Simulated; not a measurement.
## Stability of a relaxed cell of B₂PC₂

Atoms and cell were relaxed at zero pressure (13.6 % in volume from the start). The relaxed cell:

```
P B C
1.0
     5.28963    0.00000    0.00000
     0.00000    5.28963    0.00000
     0.00000    0.00000    3.55720
P B C
2 4 4
Direct
  0.00000 0.00000 0.00000
  0.50000 0.50000 0.00000
  0.36199 0.86199 0.50000
  0.13801 0.36199 0.50000
  0.63801 0.13801 0.50000
  0.86199 0.63801 0.50000
  0.15992 0.65992 0.50000
  0.34008 0.15992 0.50000
  0.84008 0.34008 0.50000
  0.65992 0.84008 0.50000
```

Space group P4/mbm (No. 127); conventional cell a = 5.290 Å, b = 5.290 Å, c = 3.557 Å, α = 90.00°, β = 90.00°, γ = 90.00°.

All energies were calculated with an electronic-structure code (r2SCAN; 500 eV; 5×5×8 Γ-centred mesh; fermi-dirac occupations of width 0.100 eV). Spin: none; no U, no spin-orbit coupling.

Task: Where does it lie against the elements?

Result: 0.997 eV an atom at 0 K against the elements' lowest computed crystals and the free molecules of gases, with no empirical correction.

Task: Is it stable against splitting into other phases?

Result: Among the phases that we computed and relaxed alike, the lowest mixture with other formulas is 40 % C + 28 % B6P + 32 % BP (shares of atoms). The cell lies 1243 meV an atom above it, so it would gain by splitting into them.

The start was: a known structure type with other elements put in, at an estimated volume. An invented cell need not be a known compound.

Caveats: differences under 20 meV an atom lie within the error of meshes and cutoff; the relaxation keeps the start's symmetry, so a distorted cell may lie lower; no dispersion correction, which matters between weakly bound layers.

The run behind this (10 atoms in its input) needed 1.9 min on 2 threads of Arm Neoverse V1, with a peak memory of 0.59 GiB. The command was `dft run input.yaml --threads 2 --pin off --max-ram 3584MiB --backend cpu --events-out ev --progress --plain --runs-dir out`. The host was shared, and the program was a development build.
